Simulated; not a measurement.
Two runs on TePd

The structure comes from a relaxation in the same program, started in the wurtzite type, and has space group P6_3mc. Whether it is a known phase or the ground state wasn't checked.

First run: DFT, PBE, all-electron PAW with datasets made for the crystal, scalar-relativistic.

Command: `dft run input.yaml --threads 1 --pin off --max-ram 3072MiB --backend cpu --events-out ev --progress --plain --runs-dir out` The run took about 68 s on 1 thread of a shared machine.

```yaml
crystal:
  lattice:
    - [4.3574221439, 0.0, 0.0]
    - [-2.178711072, 3.7736382716, 0.0]
    - [0.0, 0.0, 6.7646658964]
  atoms:
    - { symbol: Pd, position: [0.3333333333, 0.6666666667, -0.0051290746] }
    - { symbol: Pd, position: [0.6666666667, 0.3333333333, 0.4948709254] }
    - { symbol: Te, position: [0.3333333333, 0.6666666667, 0.3811290746] }
    - { symbol: Te, position: [0.6666666667, 0.3333333333, 0.8811290746] }
kpoints:
  mp_grid: { grid: [9, 9, 5] }
  band_path:
    path:
      - [0.0, 0.0, 0.0]
      - [0.5, 0.0, 0.0]
      - [0.3333333333, 0.3333333333, 0.0]
      - [0.0, 0.0, 0.0]
      - [0.0, 0.0, 0.5]
      - [0.5, 0.0, 0.5]
      - [0.3333333333, 0.3333333333, 0.5]
      - [0.0, 0.0, 0.5]
      - [0.5, 0.0, 0.5]
    npoints: 8
scf:
  occupations: { method: fermi_dirac, width: 0.08 }
hamiltonian:
  xc: pbe
  pseudopotentials: { kind: all_electron, datasets: crystal }
output:
  forces: true
  stress: true
  eigenvalues: true
  efg: { contact_densities: true }
```

Result: converged; pressure 0.01 GPa; no gap on the k mesh; 11 SCF iterations.

Spin polarisation is left out, and whether a magnetic state lies lower isn't shown here.

Spin–orbit coupling is left out, though it moves levels of the heavy atoms by tenths of an eV or more.

The input is then changed:

```diff
@@ -25,6 +25,7 @@
 scf:
   occupations: { method: fermi_dirac, width: 0.08 }
+  algorithm: direct_min
 hamiltonian:
-  xc: pbe
+  xc: pbesol
   pseudopotentials: { kind: all_electron, datasets: crystal }
 output:
```

Q: What does the second run give?

A: It was refused before any iteration. The program says:
```
Error: hamiltonian.pseudopotentials.datasets: crystal, beside a feature not held to (scf.algorithm: direct_min / scf.convergence.dm_fallback; scf.algorithm: direct_min) — the datasets of this kind: all_electron run are made for its crystal, and no such run has been held to what stands beside, or a reason given rules it out; change each as told or leave it out, or set another kind (and leave the keys of all_electron out)
```
